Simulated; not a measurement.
## Calculated 91Zr nuclear quadrupole resonance for ZrO2

Cell: a computed structure from the Materials Project (it need not be an observed phase) whose atoms were relaxed with PBE, the cell held.

Space group P2_1/c (No. 14); a = 5.1540, b = 5.2281, c = 5.3297 Å, β = 99.44°.

```csv
site,Wyckoff,site symmetry,x,y,z
Zr,4e,1,0.7234,0.9573,0.7904
O5,4e,1,0.0690,0.1661,0.8433
O7,4e,1,0.5514,0.2575,0.0215
```

One atom of each set is listed.

Level of theory: DFT, r2SCAN, plane waves and PAW, scalar-relativistic, 500 eV cutoff, Γ-centred 5×5×5 k-points, Fermi–Dirac smearing 0.02 eV.

91Zr: I = 5/2, Q = -176.0 mb (year-2017 value). Static lattice, zero field.

Q: The simulated lines lie at 3.52, 6.99 MHz. What are |C_Q|, η and |V_zz| at Zr?

A: For I = 5/2 and η = 0 the lines are 3|C_Q|/20 and twice that; η pulls their ratio below 2. Here |C_Q| = 23.3 MHz, η = 0.08 and |V_zz| = 5.48 × 10²¹ V/m². The calculation gives V_zz positive; the lines don't show the sign. The site has 7 O at 2.05–2.26 Å.

Without spin–orbit coupling (the program notes it for Zr) the gradients can shift by some per cent, and by up to a factor of two, as the program warns.

Hardware: 1 thread of Arm Neoverse V1 (aarch64; 8 cores open to the job, memory cap 3.0 GiB, no GPU), a shared host with a load of 0.5 a core. Wall time 67 s, CPU time 67 s, peak memory 0.82 GiB.
